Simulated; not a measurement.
## HfSnSe4: stable or not

It was reached by relaxing an invented guess, and it needn't be the stable form of this composition.

Computed with DFT PBE, scalar-relativistic, plane waves, PAW. Plane waves to 420 eV, a 6×10×6 mesh through Γ for the 6-atom cell and 0.10 eV Gaussian smearing; no spin polarisation.

```
Hf Sn Se
1.0
     6.74981    0.00000    0.00000
     0.00000    3.78145    0.00000
    -0.16505    0.00000    7.11293
Hf Sn Se
1 1 4
Direct
  0.50000 0.50000 0.00000
  0.00000 0.00000 0.00000
  0.33740 0.00000 0.77603
  0.82267 0.50000 0.77717
  0.17733 0.50000 0.22283
  0.66260 0.00000 0.22397
```

Energies over the elements count from the elements' standard structures at the same level, with no fitted energy shifts. The references include grey tin.

**Question.** These tests were run: energy against the elements; phonons on a 1×2×1 q mesh. What do they show?

**Answer.**

```csv
test,result
energy against the elements,−0.79 eV/atom
phonons on a 1×2×1 q mesh,"no imaginary mode on the mesh, but the interpolation dips to 28i cm⁻¹ between its points"
```

It fails none of these tests outright. Other phases of the system weren't compared here, so this isn't yet thermodynamic stability. Undecided within the accuracy: phonons on a 1×2×1 q mesh.

Weakly bound directions are ill-defined at this level, which has no dispersion term. Spin–orbit coupling, which can matter for Hf, is left out. The reference form of Se is held partly by dispersion forces, which this level lacks. The run for the phonons used a 6×10×6 k mesh and Fermi–Dirac smearing of 0.15 eV.

Wall-clock times, where recorded: PBE single point (6 atoms), 5.2 s; PBE cell relaxation (6 atoms), 50 s; PBE phonon run, 20 min. They ran on 4 threads of Arm Neoverse V2. Launch command: `dft run input.yaml --threads 4 --pin off --max-ram 8192MiB --backend cpu --events-out ev --progress --plain --runs-dir out`. The times give a sense of scale, and aren't a controlled comparison. The hosts were shared, and the program was a development build.
